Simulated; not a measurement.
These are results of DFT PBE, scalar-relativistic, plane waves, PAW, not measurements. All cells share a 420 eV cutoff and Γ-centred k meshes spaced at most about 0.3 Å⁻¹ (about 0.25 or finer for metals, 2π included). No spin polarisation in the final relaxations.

These are static total energies at zero pressure.

Two forms of AlCu3 were relaxed alike.

A.

```cif
data_structure
_symmetry_space_group_name_H-M 'Pmmm'
_symmetry_Int_Tables_number 47
_cell_length_a 2.7485
_cell_length_b 3.4441
_cell_length_c 5.3279
_cell_angle_alpha 90.000
_cell_angle_beta 90.000
_cell_angle_gamma 90.000
_cell_volume 50.44
loop_
_atom_site_label
_atom_site_type_symbol
_atom_site_symmetry_multiplicity
_atom_site_Wyckoff_symbol
_atom_site_fract_x
_atom_site_fract_y
_atom_site_fract_z
_atom_site_occupancy
Al1 Al 1 f 0.50000 0.50000 0.00000 1
Cu1 Cu 2 q 0.00000 0.00000 0.74627 1
Cu2 Cu 1 h 0.50000 0.50000 0.50000 1
```

B.

```cif
data_structure
_symmetry_space_group_name_H-M 'P-6m2'
_symmetry_Int_Tables_number 187
_cell_length_a 2.6800
_cell_length_b 2.6800
_cell_length_c 8.2338
_cell_angle_alpha 90.000
_cell_angle_beta 90.000
_cell_angle_gamma 120.000
_cell_volume 51.21
loop_
_atom_site_label
_atom_site_type_symbol
_atom_site_symmetry_multiplicity
_atom_site_Wyckoff_symbol
_atom_site_fract_x
_atom_site_fract_y
_atom_site_fract_z
_atom_site_occupancy
Al1 Al 1 e 0.66667 0.33333 0.00000 1
Cu1 Cu 2 h 0.33333 0.66667 0.74943 1
Cu2 Cu 1 f 0.66667 0.33333 0.50000 1
```

Question: Which form is favoured at zero pressure, and by what margin per atom?

Answer: A is lower, by 84 meV/atom. A has Al and Cu ordered on fcc sites, space group Pmmm (No. 47), 12.6 Å³/atom and no gap on its mesh; B has Al and Cu ordered on hcp sites, space group P-6m2 (No. 187), 12.8 Å³/atom and no gap. In A, Al has 10 Cu at 2.58–2.66 Å and 2 Al at 2.75 Å; Cu on a site of symmetry mm2 is surrounded by 8 Cu at 2.56–2.75 Å and 4 Al at 2.58 Å; Cu on a site of symmetry mmm has 8 Cu at 2.56 Å, 2 Al at 2.66 Å and 2 Cu at 2.75 Å. In B, around Al lie 6 Cu at 2.58 Å and 6 Al at 2.68 Å; Cu on a site of symmetry 3m is surrounded by 9 Cu at 2.57–2.68 Å and 3 Al at 2.58 Å; around Cu on a site of symmetry -6m2 lie 12 Cu at 2.57–2.68 Å. Both come from invented guesses.

Cells relaxed within their symmetry can be saddle points.

Form A's advantage of 84 meV/atom probably reflects chemical order more than the choice between fcc and hcp stacking, which usually costs little in copper-rich metals. In A, the listed neighbours of Al are 10 Cu and 2 Al, whereas B gathers Al into pure close-packed layers with 6 Cu and 6 Al. Hybridisation of Al s and p states with the Cu valence states, together with some charge transfer, favours unlike neighbours. The shortest Al–Cu distance is 2.58 Å in both forms, so A seems to gain from more such contacts rather than shorter ones. B also holds its Al–Al contacts at 2.68 Å, well below the spacing in elemental Al, which suggests an added penalty from matching the Al layers to the Cu layers. Since stacking and order change together, the energy difference can't be divided strictly between them. Nor does it make A the ground state: well-known ordered structures at this composition, such as the D0₃ type, avoid nearest-neighbour Al pairs altogether and would be the more demanding competitors.

Of two of the runs behind this (PBE cell relaxation; inputs of 4 atoms), the shorter needed 1.7 min of wall time and the longer 2.6 min, on one thread of Intel Xeon 6975P-C (Granite Rapids). Launch command: `dft run input.yaml --threads 1 --pin off --max-ram 2560MiB --backend cpu --events-out ev --progress --plain --runs-dir out`. The hosts were shared, so the times are rough. The program was a development build.
